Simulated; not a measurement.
# Dielectric response of InP (110) films, part 2 of 3

Aim: the electronic and static ε of zincblende InP (110) from films of several thicknesses in a field.

Plane-wave DFT, PBE, built-in PAW (the session's first sound run).

So far. Step 13 (Single point, 16 atoms, units 8, field -0.05 V/Å): The dipole is -0.108 e·Å, and the gap on the mesh 0.884 eV.

**14. Response with the atoms held, 16 atoms, units 8**

This step: plane-wave DFT, PBE, built-in PAW; response to a field along the normal, atoms held.

Local field over the applied field, running mean. From the potentials at -0.05 and 0.05 V/Å; running mean over 2.075 Å, taken twice. Local field over applied field against z:

z (Å), local field over applied field and a bar:
```
        4      0.998 ##############################
        5      0.985 ##############################
        6      0.912 ###########################
        7      0.701 ####################
        8      0.391 ##########
        9      0.156 ###
       10      0.078 
       11      0.081 
       12      0.087 
       13      0.085 
       14      0.085 
       15      0.087 
       16      0.088 
       17      0.088 
       18      0.086 
       19      0.085 
       20      0.086 
       21      0.086 
       22      0.076 
       23      0.097 #
       24      0.248 ######
       25      0.540 ###############
       26      0.820 ########################
       27      0.959 #############################
       28      0.994 ##############################
```

The induced dipole is that of a conductor 16.11 Å thick.

**15. Relaxing the film, 24 atoms, units 12**

This step: plane-wave DFT, PBE, built-in PAW.

System of this step: InP (110), 12 units. The cell holds 24 atoms: 12 In and 12 P. Its edges and angles: a = 4.151 Å, b = 5.870 Å, c = 40.829 Å, α = 90.0°, β = 90.0°, γ = 90.0°. It derives from InP (zincblende InP). Vacuum lies along c.

input.yaml reads:

```yaml
crystal:
  lattice:
    - [4.15071681, 0.0, 0.0]
    - [0.0, 5.87, 0.0]
    - [0.0, 0.0, 40.8289424306]
  atoms:
    - { symbol: In, position: [0.5, 0.5, 0.2204318668] }
    - { symbol: P, position: [0.0, 0.75, 0.2204318668] }
    - { symbol: In, position: [0.0, 0.0, 0.2712624365] }
    - { symbol: P, position: [0.5, 0.25, 0.2712624365] }
    - { symbol: In, position: [0.5, 0.5, 0.3220930062] }
    - { symbol: P, position: [0.0, 0.75, 0.3220930062] }
    - { symbol: In, position: [0.0, 0.0, 0.3729235758] }
    - { symbol: P, position: [0.5, 0.25, 0.3729235758] }
    - { symbol: In, position: [0.5, 0.5, 0.4237541455] }
    - { symbol: P, position: [0.0, 0.75, 0.4237541455] }
    - { symbol: In, position: [0.0, 0.0, 0.4745847152] }
    - { symbol: P, position: [0.5, 0.25, 0.4745847152] }
    - { symbol: In, position: [0.5, 0.5, 0.5254152848] }
    - { symbol: P, position: [0.0, 0.75, 0.5254152848] }
    - { symbol: In, position: [0.0, 0.0, 0.5762458545] }
    - { symbol: P, position: [0.5, 0.25, 0.5762458545] }
    - { symbol: In, position: [0.5, 0.5, 0.6270764242] }
    - { symbol: P, position: [0.0, 0.75, 0.6270764242] }
    - { symbol: In, position: [0.0, 0.0, 0.6779069938] }
    - { symbol: P, position: [0.5, 0.25, 0.6779069938] }
    - { symbol: In, position: [0.5, 0.5, 0.7287375635] }
    - { symbol: P, position: [0.0, 0.75, 0.7287375635] }
    - { symbol: In, position: [0.0, 0.0, 0.7795681332] }
    - { symbol: P, position: [0.5, 0.25, 0.7795681332] }
kpoints:
  mp_grid: { grid: [8, 6, 1] }
hamiltonian:
  xc: pbe
scf:
  occupations: { method: fermi_dirac, width: 0.03 }
  convergence: { dr2_threshold: 1.0e-09 }
efield:
  axis: 3
  dipole_correction: true
  ramp_position: 0.97
  ramp_width: 0.06
relax:
  f_tol: 0.003
  max_steps: 100
output:
  write_potential: true
  write_density: true
  volumetric_format: npy
```

On the command line:

```bash
$ dft run input.yaml --threads 8 --pin off --max-ram 12288MiB --backend cpu --events-out ev --progress --plain --runs-dir out
```

Wall time 4.8 min (8 threads of Arm Neoverse V2, shared host); peak memory 5.3 GiB; 38 min of CPU time.

Relaxation path:

| step | energy less that of the first step (eV) | largest force component (eV/Å) |
| --- | --- | --- |
| 1 | 0.0000 | 1.3024 |
| 2 | -0.8649 | 0.6295 |
| 3 | -1.2107 | 0.2570 |
| 4 | -1.2916 | 0.1055 |
| 5 | -1.3001 | 0.0151 |
| 6 | -1.3004 | 0.0038 |
| 7 | -1.3004 | 0.0008 |

The run keeps the 2 symmetry operations that it works with, so distortions that break them were not tested.

The atoms that moved most (Å):

| atom | dx | dy | dz | length |
| --- | --- | --- | --- | --- |
| P24 | 0.000 | 0.143 | 0.545 | 0.563 |
| P2 | 0.000 | 0.143 | -0.545 | 0.563 |
| In23 | 0.000 | 0.346 | -0.140 | 0.373 |
| In1 | 0.000 | 0.346 | 0.140 | 0.373 |
| In21 | 0.000 | -0.078 | 0.348 | 0.356 |
| In3 | 0.000 | -0.078 | -0.348 | 0.356 |
| P6 | 0.000 | -0.018 | -0.227 | 0.228 |
| P20 | 0.000 | -0.018 | 0.227 | 0.228 |

Running mean over 2.075 Å of the planar mean; the ramp of the sawtooth is left out. Electron's electrostatic potential energy less the Fermi level against z:

| z (Å) | electron's electrostatic potential energy less the Fermi level (eV) |
| --- | --- |
| 4 | 4.68 |
| 5 | 4.68 |
| 6 | 4.61 |
| 7 | 3.59 |
| 8 | -0.806 |
| 9 | -3.68 |
| 10 | -4.70 |
| 11 | -4.18 |
| 12 | -3.52 |
| 13 | -3.87 |
| 14 | -3.74 |
| 15 | -3.95 |
| 16 | -3.70 |
| 17 | -3.88 |
| 18 | -3.76 |
| 19 | -3.89 |
| 20 | -3.77 |
| 21 | -3.82 |
| 22 | -3.84 |
| 23 | -3.80 |
| 24 | -3.83 |
| 25 | -3.73 |
| 26 | -3.94 |
| 27 | -3.75 |
| 28 | -3.83 |
| 29 | -3.54 |
| 30 | -4.41 |
| 31 | -4.54 |
| 32 | -3.43 |
| 33 | -0.00110 |
| 34 | 3.99 |
| 35 | 4.64 |
| 36 | 4.68 |
| 37 | 4.68 |

The relaxation took 7 steps and lowered the energy by 1.3 eV; the largest force on the free atoms ends at 7.7e-4 eV/Å.

The gap is 0.76 eV.

**16. Comparing the runs**

Times are for 8 threads of Arm Neoverse V2, shared host. Results by setting:

| no. | units | gap by band count (eV) | time | memory (GiB) |
| --- | --- | --- | --- | --- |
| 1 | 5 | 1.037 | 48 s | 1.8 |
| 2 | 8 | 0.8872 | 2 min | 3.1 |
| 3 | 12 | 0.7620 | 4.8 min | 5.3 |

The valence density, planar mean (5) oscillates, so the rows of the table below give means over windows of 1 Å about each position, cut where the curve ends. Its maxima inside the range that stand out by 2 % of the span (Å: e/Å³): 9.4: 0.581, 11.0: 0.607, 13.2: 0.600, 15.3: 0.607, 16.9: 0.581. Its minima: 10.1: 0.228, 12.1: 0.156, 14.2: 0.156, 16.2: 0.228.

The runs together. Valence density, planar mean against z; means over each step:

| z (Å) | 5 (e/Å³) | 8 (e/Å³) | 12 (e/Å³) |
| --- | --- | --- | --- |
| 4 | 3.1e-6 | 4.0e-6 | 5.3e-6 |
| 5 | 4.9e-5 | 6.3e-5 | 8.4e-5 |
| 6 | 7.8e-4 | 0.00102 | 0.00136 |
| 7 | 0.0126 | 0.0162 | 0.0213 |
| 8 | 0.107 | 0.120 | 0.140 |
| 9 | 0.425 | 0.442 | 0.465 |
| 10 | 0.320 | 0.327 | 0.330 |
| 11 | 0.495 | 0.478 | 0.451 |
| 12 | 0.197 | 0.193 | 0.203 |
| 13 | 0.475 | 0.482 | 0.487 |
| 14 | 0.228 | 0.227 | 0.215 |
| 15 | 0.420 | 0.472 | 0.487 |
| 16 | 0.341 | 0.237 | 0.217 |
| 17 | 0.475 | 0.416 | 0.456 |
| 18 | 0.167 | 0.301 | 0.256 |
| 19 | 0.0276 | 0.391 | 0.422 |
| 20 | 0.00181 | 0.324 | 0.295 |
| 21 | 1.1e-4 | 0.284 | 0.364 |
| 22 | 7.1e-6 | 0.448 | 0.353 |
| 23 | 0 | 0.428 | 0.319 |
| 24 | 0 | 0.263 | 0.399 |
| 25 | 0 | 0.0558 | 0.260 |
| 26 | 0 | 0.00602 | 0.533 |

**17. The relaxed film, single point, 24 atoms, units 12**

input.yaml reads:

```yaml
crystal:
  lattice:
    - [4.15071681, 0.0, 0.0]
    - [0.0, 5.87, 0.0]
    - [0.0, 0.0, 40.8289424306]
  atoms:
    - { symbol: In, position: [0.5, 0.5589059146, 0.2238529023] }
    - { symbol: P, position: [0.0, 0.7744398607, 0.2070917506] }
    - { symbol: In, position: [0.0, -0.0132535444, 0.2627489852] }
    - { symbol: P, position: [0.5, 0.2418424399, 0.2661497079] }
    - { symbol: In, position: [0.5, 0.4908642231, 0.3184519498] }
    - { symbol: P, position: [0.0, 0.7469225829, 0.3165372129] }
    - { symbol: In, position: [0.0, -0.0113359381, 0.3690626662] }
    - { symbol: P, position: [0.5, 0.2431841063, 0.3700895096] }
    - { symbol: In, position: [0.5, 0.490175543, 0.4220846745] }
    - { symbol: P, position: [0.0, 0.7444853998, 0.4215155789] }
    - { symbol: In, position: [0.0, -0.0102771827, 0.4737086729] }
    - { symbol: P, position: [0.5, 0.2440466056, 0.4741171522] }
    - { symbol: In, position: [0.5, 0.4897228116, 0.5262913329] }
    - { symbol: P, position: [0.0, 0.7440465993, 0.5258828395] }
    - { symbol: In, position: [0.0, -0.0098244728, 0.5779153312] }
    - { symbol: P, position: [0.5, 0.2444853848, 0.5784844133] }
    - { symbol: In, position: [0.5, 0.4886640409, 0.6309373398] }
    - { symbol: P, position: [0.0, 0.7431840837, 0.6299104838] }
    - { symbol: In, position: [0.0, -0.0091357806, 0.681548053] }
    - { symbol: P, position: [0.5, 0.246922573, 0.6834627833] }
    - { symbol: In, position: [0.5, 0.4867464635, 0.7372510233] }
    - { symbol: P, position: [0.0, 0.7418424446, 0.7338502869] }
    - { symbol: In, position: [0.0, 0.058905954, 0.7761470964] }
    - { symbol: P, position: [0.5, 0.2744398872, 0.7929082538] }
kpoints:
  mp_grid: { grid: [8, 6, 1] }
hamiltonian:
  xc: pbe
scf:
  occupations: { method: fermi_dirac, width: 0.03 }
  convergence: { dr2_threshold: 1.0e-09 }
efield:
  axis: 3
  dipole_correction: true
  ramp_position: 0.97
  ramp_width: 0.06
output:
  eigenvalues: true
  dos: { projected: true, e_range: [-7, 7] }
  write_potential: true
  write_density: true
  volumetric_format: npy
checkpoint:
  write: end12.run
  compress: false
  write_wavefunctions: false
```

Wall time 67 s (8 threads); peak memory 5.9 GiB; 8.8 min of CPU time.

Running mean over 2.075 Å of the planar mean; the ramp of the sawtooth is left out. Electron's electrostatic potential energy less the Fermi level against z:

| z (Å) | electron's electrostatic potential energy less the Fermi level (eV) |
| --- | --- |
| 4 | 4.68 |
| 5 | 4.68 |
| 6 | 4.61 |
| 7 | 3.59 |
| 8 | -0.806 |
| 9 | -3.68 |
| 10 | -4.70 |
| 11 | -4.18 |
| 12 | -3.52 |
| 13 | -3.87 |
| 14 | -3.74 |
| 15 | -3.95 |
| 16 | -3.70 |
| 17 | -3.88 |
| 18 | -3.76 |
| 19 | -3.89 |
| 20 | -3.77 |
| 21 | -3.82 |
| 22 | -3.84 |
| 23 | -3.80 |
| 24 | -3.83 |
| 25 | -3.73 |
| 26 | -3.94 |
| 27 | -3.75 |
| 28 | -3.83 |
| 29 | -3.54 |
| 30 | -4.41 |
| 31 | -4.54 |
| 32 | -3.43 |
| 33 | -0.00112 |
| 34 | 3.99 |
| 35 | 4.64 |
| 36 | 4.68 |
| 37 | 4.68 |

The gap is 0.76 eV.

**18. Atoms held, 24 atoms, units 12, field 0.05 V/Å**

input.yaml, as its differences from that of step 17:

```diff
@@ -36,3 +36,3 @@
   occupations: { method: fermi_dirac, width: 0.03 }
-  convergence: { dr2_threshold: 1.0e-09 }
+  convergence: { dr2_threshold: 1.0e-10 }
 efield:
@@ -42,5 +42,4 @@
   ramp_width: 0.06
+  amplitude: 0.05
 output:
-  eigenvalues: true
-  dos: { projected: true, e_range: [-7, 7] }
   write_potential: true
@@ -48,5 +47 @@
   volumetric_format: npy
-checkpoint:
-  write: end12.run
-  compress: false
-  write_wavefunctions: false
```

It took 75 s on 8 threads; peak memory 5.9 GiB.

The dipole is 0.161 e·Å, and the gap on the mesh 0.750 eV.

**19. Single point, 24 atoms, units 12, field -0.05 V/Å**

input.yaml, as its differences from that of step 18:

```diff
@@ -42,3 +42,3 @@
   ramp_width: 0.06
-  amplitude: 0.05
+  amplitude: -0.05
 output:
```

Wall time 73 s (8 threads); peak memory 5.9 GiB.

The dipole is -0.161 e·Å, and the gap on the mesh 0.750 eV.

**20. Response with the atoms held, 24 atoms, units 12**

This step: plane-wave DFT, PBE, built-in PAW; response to a field along the normal, atoms held.

Local field over the applied field, running mean. From the potentials at -0.05 and 0.05 V/Å; running mean over 2.075 Å, taken twice. Local field over applied field against z:

z (Å), local field over applied field and a bar:
```
        4      0.998 ##############################
        5      0.981 #############################
        6      0.897 ###########################
        7      0.670 ###################
        8      0.359 #########
        9      0.140 ##
       10      0.076 
       11      0.082 
       12      0.086 
       13      0.084 
       14      0.085 
       15      0.087 
       16      0.087 
       17      0.087 
       18      0.087 
       19      0.087 
       20      0.087 
       21      0.087 
       22      0.087 
       23      0.087 
       24      0.087 
       25      0.087 
       26      0.086 
       27      0.084 
       28      0.085 
       29      0.086 
       30      0.080 
       31      0.078 
       32      0.166 ###
       33      0.410 ###########
       34      0.719 #####################
       35      0.920 ###########################
       36      0.987 ##############################
```

The induced dipole is that of a conductor 23.89 Å thick.

**21. Field on, atoms free, 24 atoms, units 12, field 0.05 V/Å**

This step: plane-wave DFT, PBE, built-in PAW.

The same pair of relaxations in the field for this thickness.

input.yaml, as its differences from that of step 19:

```diff
@@ -42,3 +42,6 @@
   ramp_width: 0.06
-  amplitude: -0.05
+  amplitude: 0.05
+relax:
+  f_tol: 0.0006
+  max_steps: 70
 output:
```

It took 2.2 min on 8 threads; peak memory 5.2 GiB; 18 min of CPU time.

No atom moved by 0.005 Å in the relaxation.

The relaxation took 3 steps and lowered the energy by 8.2e-5 eV; the largest force on the free atoms ends at 2.8e-4 eV/Å.

The dipole is 0.164 e·Å, and the gap on the mesh 0.754 eV.

**22. Relaxing in the field, 24 atoms, units 12, field -0.05 V/Å**

input.yaml, as its differences from that of step 21:

```diff
@@ -42,3 +42,3 @@
   ramp_width: 0.06
-  amplitude: 0.05
+  amplitude: -0.05
 relax:
```

The job ended after 2.2 min (8 threads; peak memory 5.2 GiB; 18 min of CPU time).

Hardly anything moved in the relaxation; the energy changed by under 0.2 meV an atom.

The relaxation took 3 steps and lowered the energy by 8.2e-5 eV; the largest force on the free atoms ends at 2.8e-4 eV/Å.

The dipole is -0.164 e·Å, and the gap on the mesh 0.754 eV.

**23. Response with the atoms relaxed, 24 atoms, units 12**

This step: plane-wave DFT, PBE, built-in PAW; response to a field along the normal, atoms relaxed.

Numbers from this step:

| Property | Result |
| --- | --- |
| equivalent conductor thickness p/(ε₀AE) | 24.37 Å |
| inner field over outer field | 0.06911 |
| local ε in the middle | 14.47 |

Local field over the applied field, running mean. From the potentials at -0.05 and 0.05 V/Å; running mean over 2.075 Å, taken twice. The local field over applied field by z:

| z (Å) | local field over applied field |
| --- | --- |
| 4 | 0.998 |
| 5 | 0.981 |
| 6 | 0.889 |
| 7 | 0.686 |
| 8 | 0.373 |
| 9 | 0.0900 |
| 10 | 0.0239 |
| 11 | 0.0704 |
| 12 | 0.0840 |
| 13 | 0.0725 |
| 14 | 0.0613 |
| 15 | 0.0654 |
| 16 | 0.0723 |
| 17 | 0.0688 |
| 18 | 0.0635 |
| 19 | 0.0657 |
| 20 | 0.0697 |
| 21 | 0.0695 |
| 22 | 0.0652 |
| 23 | 0.0634 |
| 24 | 0.0693 |
| 25 | 0.0733 |
| 26 | 0.0640 |
| 27 | 0.0597 |
| 28 | 0.0757 |
| 29 | 0.0877 |
| 30 | 0.0594 |
| 31 | 0.0222 |
| 32 | 0.129 |
| 33 | 0.425 |
| 34 | 0.730 |
| 35 | 0.914 |
| 36 | 0.986 |

The induced dipole is that of a conductor 24.37 Å thick.

**24. Electronic ε from the series**

This step: plane-wave DFT, PBE, built-in PAW; permittivity from the thickness series, atoms held.

Each added layer adds t(1 − 1/ε) to the dipole term, so the slope against thickness gives ε without a choice of where the film ends.

This step gave:

| Property | Result |
| --- | --- |
| slope | 0.9128 |
| intercept of the fit | 2.051 Å |
| ε of the interior | 11.47 |

(Part 2 of 3 ends here.)

[Logs are printed without paths, hosts, clocks, repeated set-up lines and the standing remarks that a program may print on its own settings, such as how far it seeks lower states.]

[Hosts, paths, dates, database ids (printed as entryN), source tags and the programs' standing remarks are cut or masked in the printed files.]

[Maps of the electrostatic potential energy from the program leave out the sawtooth potential of an applied field or a dipole correction, so their vacuum need not be flat; planar profiles and work functions include it.]
